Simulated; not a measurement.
# RbAgBr₂ (ordering on rocksalt) by several functionals

All numbers come from a plane-wave code. (Calculated; non-magnetic; the phase may be known or hypothetical.)

Structure: RbAgBr₂ as one 4-atom ordering (R-3m) on the rocksalt lattice, at its r2SCAN minimum. Around Rb lie 6 Br at 3.37 Å; around Ag lie 6 Br at 2.95 Å; around Br lie 3 Ag at 2.95 Å and 3 Rb at 3.37 Å.

Space group R-3m:H (No. 166). a = 4.441 Å, b = 4.441 Å, c = 21.960 Å, α = 90.00°, β = 90.00°, γ = 120.00°
```tsv
atom	site	symmetry	x	y	z
Rb	3a	-3m	0.0000	0.0000	0.0000
Ag	3b	-3m	0.3333	0.6667	0.1667
Br	6c	3m	0.0000	0.0000	0.2335
```

On this one geometry the levels give:
```json
{"level": "PBE", "k mesh": "6×6×6", "gap (eV)": "2.19", "kind": "indirect", "edges": "T → Γ", "least direct gap (eV)": "2.30", "rough cost": "20 core-seconds"}
{"level": "PBE+SOC", "k mesh": "6×6×6", "gap (eV)": "2.11", "kind": "indirect", "edges": "T → Γ", "least direct gap (eV)": "2.24", "rough cost": "90 core-seconds"}
{"level": "r2SCAN", "k mesh": "6×6×6", "gap (eV)": "2.75", "kind": "indirect", "edges": "T → Γ", "least direct gap (eV)": "2.86", "rough cost": "29 core-seconds"}
{"level": "HSE06", "k mesh": "4×4×4", "gap (eV)": "3.55", "kind": "indirect", "edges": "T → Γ", "least direct gap (eV)": "3.67", "rough cost": "7 core-minutes"}
{"level": "PBE0", "k mesh": "4×4×4", "gap (eV)": "4.24", "kind": "indirect", "edges": "T → Γ", "least direct gap (eV)": "4.37", "rough cost": "7 core-minutes"}
```
PBE: smearing of 0.02 eV; the others have fixed occupations.
Wave cutoffs: 420 eV, 500 eV (r2SCAN).
Costs come from shared machines and give only the order; PBE's includes the band path. The runs had 2 threads of Arm Neoverse N1, on a shared host.

With HSE06 the valence top lies at T and the conduction bottom at Γ, 3.55 eV higher; the smallest vertical gap, at Γ, is 3.67 eV. Spin-orbit coupling changes the PBE gap by -0.07 eV, to 2.11 eV.

r2SCAN covers 42 % of the step from PBE to HSE06, while HSE06 needs about 14 times r2SCAN's cost (on a coarser mesh). Spin-orbit coupling moves the least or the direct gap by up to 0.07 eV, so it is at the margin where a tenth of an eV counts. Among these functionals the gap stays indirect.

Only the levels marked +SOC include spin-orbit coupling.
